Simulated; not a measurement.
## Levels of theory for Al4SbN3 (ordering on zincblende)

All numbers come from an electronic-structure code. Note: simulated data, non-magnetic, for a generated structure that need not be the stable one.

The cell is Al4SbN3, ordered on the zincblende lattice (Amm2) with 8 atoms a cell; cell and atoms were relaxed with r2SCAN. The symmetry is Amm2 (No. 38, orthorhombic); conventional cell a = 3.195 Å, b = 7.032 Å, c = 9.950 Å, 13.97 Å³ an atom. N has 4 Al at 2.00–2.04 Å; N has 4 Al at 1.89–2.17 Å; Sb has 4 Al at 2.47–2.53 Å and 2 Sb at 3.19 Å; Al has 4 N at 2.00–2.17 Å; Al has 3 N at 1.93–2.04 Å and 1 Sb at 2.47 Å; Al has 2 N at 1.89 Å and 2 Sb at 2.53 Å.

Relaxed lattice by functional, symmetry kept:
```json
{"functional": "PBE", "k mesh": "8×4×4", "a (Å)": "3.206", "b (Å)": "7.106", "c (Å)": "10.049", "volume (Å³/atom)": "14.31"}
{"functional": "r2SCAN", "k mesh": "8×4×4", "a (Å)": "3.195", "b (Å)": "7.032", "c (Å)": "9.950", "volume (Å³/atom)": "13.97"}
```

Gaps on the r2SCAN cell, each the least over its mesh and the special points:
```
  level  k mesh             gap (eV)  kind  edges  least direct gap (eV)        rough cost
    PBE   8×4×4  none (overlap 1.45)     –      –                      –   30 core-seconds
PBE+SOC   8×4×4  none (overlap 1.44)     –      –                      –  110 core-seconds
 r2SCAN   8×4×4  none (overlap 1.58)     –      –                      –   40 core-seconds
```
All runs use a smearing of 0.02 eV.
Wave cutoffs: 420 eV, 500 eV (r2SCAN).
Points off the special ones are mesh points or PBE's searched band edges, reused at the other levels.
Costs come from shared machines and give only the order; PBE's includes the band path. The runs had 4 threads of Arm Neoverse V1, on a shared host.

r2SCAN gives no gap: the lowest nominally empty band dips 1.58 eV below the top of the last filled one (its bottom at T, the top at C₀), so the cell is a metal or semimetal at this level. With PBE+SOC the bands overlap by 1.44 eV (counted from 1, band 42 peaks at Σ₀–Γ (0.10 of the way from Σ₀) and band 43 bottoms out at E₀–T (0.60 of the way from E₀)): no gap.

No level opens a gap, but no hybrid is among them, and semilocal functionals can close a real gap.

Only the levels marked +SOC include spin-orbit coupling.
